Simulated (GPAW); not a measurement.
A run of GPAW 26.7.0 is set up as follows.

Contents of run.py:

```python
from ase.filters import FrechetCellFilter
from ase.io import read, write
from ase.optimize import BFGS
from gpaw import GPAW, PW, setup_paths

setup_paths.insert(0, '.')

atoms = read('POSCAR')

calc = GPAW(mode=PW(600),
            xc='AM05',
            kpts={'size': (7, 7, 7), 'gamma': True},
            occupations={'name': 'fermi-dirac', 'width': 0.05},
            nbands=19,
            convergence={'density': 1e-05, 'energy': 1e-05},
            maxiter=150,
            txt='gpaw.txt')
atoms.calc = calc
opt = BFGS(FrechetCellFilter(atoms), trajectory='relax.traj', logfile='-')
done = opt.run(fmax=0.02, steps=60)
calc.write('gs.gpw')
write('result.traj', atoms)
print('Converged:', done)
print('Cell:', atoms.cell.cellpar().round(4))
print('Volume:', round(atoms.get_volume(), 4))
print(atoms.get_scaled_positions().round(5))
```

File POSCAR:

```
TiSe
1.0
    3.2035900000      0.0000000000      0.0000000000
    0.0000000000      3.2035900000      0.0000000000
    0.0000000000      0.0000000000      3.2035900000
Ti Se
1 1
Direct
    0.0000000000      0.0000000000      0.0000000000
    0.5000000000      0.5000000000      0.5000000000
```

Potentials or basis: PAW data sets generated in the run's folder for this functional, pw.

The run is started by

```bash
$ gpaw-setup -f AM05 Se Ti
$ OMP_NUM_THREADS=1 python run.py
```

(1) What does it give for the relaxed cell?

(2) Estimate the band gap on the k mesh.

Answers

(1) a = 3.151 Å, b = 3.151 Å, c = 3.151 Å, α = 90.00°, β = 90.00°, γ = 90.00°.

(2) none (metal or under the smearing width).

Caveat: the real-space grid changes only in steps as the cell moves.

Cost: the AM05 cell relaxation behind this (2 atoms in its input) needed 13 s (wall time) on one thread of AMD EPYC 9R45 (Zen 5). The host was shared with other jobs, which can slow a run.
